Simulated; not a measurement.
input.yaml

```yaml
crystal:
  lattice:
    - [4.2920416892, 0.0, 0.0]
    - [-2.1460208446, 3.717017137, 0.0]
    - [0.0, 0.0, 2.6310215555]
  atoms:
    - { symbol: Os, position: [0.0, 0.0, 0.0] }
    - { symbol: Os, position: [0.3333333333, 0.6666666667, 0.5] }
    - { symbol: Os, position: [0.6666666667, 0.3333333333, 0.5] }
hamiltonian:
  xc: revpbe
  pseudopotentials:
    kind: paw
    paw:
      Os: "pseudopotentials/Os.paw"
basis:
  ecutwfc: 420
  fft_grid_basis: typed
kpoints:
  mp_grid: { grid: [9, 9, 12], shift: [0, 0, 0] }
magnetization:
  spin_polarized: false
scf:
  occupations: { method: fermi_dirac, width: 0.1 }
relax:
  max_steps: 60
  f_tol: 0.01
  cell: {}
```

and its output:

```
Engine: dft, aarch64-unknown-linux-gnu
Pseudopotentials: kind: paw
Pseudopotential: Os, paw, valence charge 16, recommended cutoff 420 eV (normal) 
Functional definition: revPBE
  parameter kappa = 1.245
  parameter beta = 0.06672455060314922
  exchange = pbe_x(kappa = kappa, mu = beta*pi^2/3)
  correlation = pbe_c(beta = beta)
Crystal: 3 atoms, lattice volume = 41.974 Å³
Basis set: ecut = 420 eV, 795 PW (Γ), exchange–correlation on 60×60×36 points (8 copies of the dense FFT grid, shifted against one another)
Bands: 29, of which v1, the nominal top of the filled ones, is band 24 counted from 1 (23 counted from 0)
Symmetry: 24 space group operations
Space group: P6/mmm (ITA 191), of the structure as read, at distance tolerance 3.5e-5 Å
k-points: 84 of 972
Non-local potential: Os, projectors of the file, l = 0: 3, l = 1: 2, l = 2: 2, l = 3: 1
PAW form: soft (Blöchl's): semilocal exchange-correlation on the pseudo side does not see the compensation charge
PAW frozen core: Os, regenerated for the run's functional, and the local potential with it (the file was generated under x = pbe(κ = 0.804, μ = 0.2195149727645171), c = pbe(β = 0.06672455060314922))
PAW one-centre angular grid: Os, 590 points (default); XC on 64 Gauss nodes
Initial density: superposition of atomic densities (neutral atoms: chi_scale 0, normalization atom), corrected by the library's trained network
Initial wavefunctions: pseudopotential atomic-orbital guess
Functional: x = revpbe(κ = 1.245, μ = 0.2195149727645171), c = pbe(β = 0.06672455060314922)
SCF iter   1: F=—  HF=-34180.560167 eV  |F-HF|=—  |Δ(HF+E_count)|=         —  Δρ=1.10e-2  dr2=1.94e-2  ethr=1.77e-3  ⟨swp⟩=5.0  Hψ=8527  notcnv=0
SCF iter   2: F=—  HF=-34180.561933 eV  |F-HF|=—  |Δ(HF+E_count)|=   1.77e-3  Δρ=6.22e-3  dr2=6.43e-3  ethr=4.05e-5  ⟨swp⟩=1.6  Hψ=3255  notcnv=0
SCF iter   3: F=—  HF=-34180.562990 eV  |F-HF|=—  |Δ(HF+E_count)|=   1.06e-3  Δρ=3.50e-4  dr2=2.15e-5  ethr=1.34e-5  ⟨swp⟩=2.1  Hψ=3513  notcnv=0
SCF iter   4: F=—  HF=-34180.562958 eV  |F-HF|=—  |Δ(HF+E_count)|=   3.20e-5  Δρ=9.46e-5  dr2=2.83e-6  ethr=4.49e-8  ⟨swp⟩=2.0  Hψ=4341  notcnv=0
iter 5 did not close the SCF: its close was put off for the readings that it lacked (scf_convergence_deferred on its scf_iter line)
SCF iter   5: F=-34180.562957 eV  HF=-34180.562957 eV  |F-HF|=1.66e-8  |Δ(HF+E_count)|=   6.96e-7  Δρ=1.64e-5  dr2=4.27e-8  ethr=5.89e-9  ⟨swp⟩=2.0  Hψ=3940  notcnv=0
SCF iter   6: F=-34180.562957 eV  HF=-34180.562957 eV  |F-HF|=1.37e-9  |Δ(HF+E_count)|=   3.01e-8  Δρ=3.52e-6  dr2=3.10e-9  ethr=8.90e-11  ⟨swp⟩=2.0  Hψ=8660  notcnv=0
SCF 1 converged in 6 iterations: F = -34180.562957 eV  dr2 = 3.10e-9
...
SCF iter   2: F=—  HF=-34180.753391 eV  |F-HF|=—  |Δ(HF+E_count)|=   1.98e-4  Δρ=2.93e-4  dr2=1.11e-6  ethr=9.89e-9  ⟨swp⟩=1.0  Hψ=2436  notcnv=0
SCF iter   3: F=—  HF=-34180.753457 eV  |F-HF|=—  |Δ(HF+E_count)|=   6.65e-5  Δρ=9.12e-6  dr2=9.98e-9  ethr=2.30e-9  ⟨swp⟩=1.0  Hψ=2436  notcnv=0
SCF iter   4: F=—  HF=-34180.753458 eV  |F-HF|=—  |Δ(HF+E_count)|=   4.57e-8  Δρ=1.98e-6  dr2=2.45e-10  ethr=2.08e-11  ⟨swp⟩=2.1  Hψ=4234  notcnv=0
iter 5 did not close the SCF: its close was put off for the readings that it lacked (scf_convergence_deferred on its scf_iter line)
SCF iter   5: F=-34180.753458 eV  HF=-34180.753458 eV  |F-HF|=3.64e-11  |Δ(HF+E_count)|=   1.96e-9  Δρ=3.28e-7  dr2=7.05e-12  ethr=1.00e-12  ⟨swp⟩=2.0  Hψ=4345  notcnv=0
SCF iter   6: F=-34180.753458 eV  HF=-34180.753458 eV  |F-HF|=0.00e0  |Δ(HF+E_count)|=  6.55e-11  Δρ=2.65e-8  dr2=8.33e-14  ethr=1.00e-12  ⟨swp⟩=3.3  Hψ=9280  notcnv=0
SCF 6 converged in 6 iterations: F = -34180.753458 eV  dr2 = 8.33e-14
relax step   6: F+E_penalty+E_count = -34180.75345754 eV  Δ(F+E_penalty+E_count) = -1.114e-3 eV  max|allowed force component| = 7.401e-17 eV/Å  Δτ_max = 0.0000 Å  P = -0.034 GPa  Ω = 44.393 Å³  stress off target by 3.94e-2 GPa  SCF on the basis re-selected at this cell (its energy is not comparable with the rows above)  (6 SCF iters)
basis re-selected at this cell: Δ(F+E_penalty+E_count) = -1.114e-3 eV, ΔP = -0.033 GPa vs the last step (what re-selecting the basis moved, of the pressure what is left beyond the Pulay correction that the steps carried, after the strain that the cell walked since its last selection, with what the two solves' SCF thresholds leave and, on support functions, any second-order correction that the steps lacked; it is no measure of the basis error at this ecutwfc). The dense FFT grid was sized anew with the basis: this SCF ran on 30×30×20 points, the steps before it on 30×30×18, so part of this shift can come from that change (see relax.cell in the input reference). This SCF's stress stands 3.94e-2 GPa from its target on what of the cell is left free (relax.cell.stress_tol is 5.00e-2 GPa) and its largest allowed force component is 7.40e-17 eV/Å (relax.f_tol is 1.00e-2 eV/Å): within both
SCF converged after 6 iterations
Free energy (F): -34180.753458 eV
Harris-Foulkes:  -34180.753458 eV  (|F-HF|=0.00e0)
Internal energy: -34180.665629 eV  (E = F + TS)
E sigma→0 (E₀):  -34180.709544 eV
Entropy (-TS):   -0.087828 eV (-29.276 meV/atom)
Fermi energy:    24.584118 eV
--- Per-component energies (eV) ---
  E_band       = -263.674811
  E_kinetic    = 1683.789044
  E_local      = -2542.393399  (includes V_loc(G=0)·N_el)
  E_nonlocal   = -7.889036
  E_hartree    = 1039.616865
  E_xc         = -799.418969
  E_vxc        = -850.285172  (∫ρ·V_xc dr)
  E_paw        = -27062.770719  (= ΣΔE_a)
  E_vpaw       = -626.129798  (= ΣTr[D̂ρ^β])
  E_aug_tail   = -0.000178  (compensation charges beyond the density's cutoff)
  E_ewald      = -6491.546700
  E_core_change = -0.052537  (= ΣΔE_core)
  E_smearing   = -0.087828  (= −TS)
  E_closure    = 0.000000  (closes the sum)
  Σ components = -34180.753458   (vs F -34180.753458, Δ=0.00e0)
--- Forces (eV/Å), atoms counted from 1 ---
  atom   1  Os    -0.00000000    -0.00000000     0.00000000
  atom   2  Os     0.00000000     0.00000000    -0.00000000
  atom   3  Os    -0.00000000    -0.00000000     0.00000000
  max |Σ_I F_I| component: 4.63e-18 eV/Å
--- Stress (GPa, compression-positive) ---
       -0.031211      -0.000000       0.000000
       -0.000000      -0.031211       0.000000
        0.000000       0.000000      -0.039395
  P = ⅓ Tr σ = -0.0339 GPa (-0.339 kbar)
--- Relaxed structure (5 steps of the walk, 5 accepted, 1 SCFs on fresh bases) ---
  F+E_penalty+E_count = -34180.75345754 eV   max|allowed force component| = 7.401e-17 eV/Å   (the final SCF, on the basis selected at the relaxed cell)
  cell:  # Å, volume = 44.3934 Å³
    - [4.334147182454095, 1.962293952606366e-33, -3.9642302072855876e-35]
    - [-2.1670735912270476, 3.753481563745994, -2.5482877424028963e-34]
    - [-2.43007311706826e-35, -1.944058493654608e-34, 2.7288528285269056]
  atoms:
    - { symbol: Os, position: [-3.295162001279943e-34, -6.440750281097655e-34, 1.6472184286297693e-83] }
    - { symbol: Os, position: [0.33333333333333337, 0.6666666666666667, 0.5] }
    - { symbol: Os, position: [0.6666666666666665, 0.33333333333333337, 0.5] }
```

The revPBE relaxation behind this (3 atoms in its input) took 11 s (wall time) on 2 threads (processor not recorded). The program was a development build.
